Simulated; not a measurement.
Computed with DFT PBE, scalar-relativistic, plane waves, PAW. Settings: cutoff 420 eV, Γ-centred meshes spaced at most about 0.3 Å⁻¹, and about 0.25 Å⁻¹ or finer for metals (2π included), Gaussian smearing. No spin polarisation.

Temperature and zero-point effects are left out.

Question: Which of these relaxed structures of SiGe4Pt is the lowest in energy?
A.

```xyz
6
Lattice="0.0000 3.8430 3.8430 3.8430 0.0000 3.8430 3.8430 3.8430 0.0000" Properties=species:S:1:pos:R:3 pbc="T T T"
Si    5.7645    5.7645    5.7645
Ge    4.8011    4.8011    2.8849
Ge    4.8011    2.8849    4.8011
Ge    2.8849    4.8011    4.8011
Ge    2.8849    2.8849    2.8849
Pt    0.0000    0.0000    0.0000
```

B.

```xyz
6
Lattice="-3.9278 3.9278 2.2486 3.9278 -3.9278 2.2486 3.9278 3.9278 -2.2486" Properties=species:S:1:pos:R:3 pbc="T T T"
Si    0.0000    0.0000    0.0000
Ge    2.5985    0.0000    2.2486
Ge    1.3292    3.9278    0.0000
Ge    0.0000    2.5985    2.2486
Ge    3.9278    1.3292    0.0000
Pt    0.0000    0.0000    2.2486
```

C.

```xyz
6
Lattice="-1.9439 1.9439 7.4401 1.9439 -1.9439 7.4401 1.9439 1.9439 -7.4401" Properties=species:S:1:pos:R:3 pbc="T T T"
Si    0.0000    0.0000    0.0000
Ge    0.0000    1.9439    2.1442
Ge    1.9439    0.0000    2.1442
Ge    1.9439    0.0000    5.2959
Ge    0.0000    1.9439    5.2959
Pt    0.0000    0.0000    7.4401
```

Answer: C. The next of these, B, lies 123 meV/atom higher. Forms: C I4/mmm; B I4/mmm; A F-43m. Counting Ge or Si atoms around Pt (for each partner element, those within 1.25 times its shortest distance or 1.15 times the sum of covalent radii, where it is the nearest in units of that sum or under 1.3; the shortest distance is added where it is long for a bond): C has Pt 12; B has Pt 6; A has Pt 12 from 3.2 Å. All come from invented guesses. The lowest form computed isn't among them: it has space group I422 (No. 97), 18.1 Å³/atom and lies 64 meV/atom below the best shown. Even the lowest of the cells shown lies +0.19 eV/atom against the elements.

No dispersion correction is applied, so the spacing and binding between layers, chains or molecules are poorly described (I4/mmm at 18.7 Å³/atom), and this can change margins and order among such cells. Spin–orbit coupling, which can matter for Pt, is left out. Cells relaxed within their symmetry can be saddle points. Some structure types and database cells were kept out of the candidates from the start, so a known form may be missing.
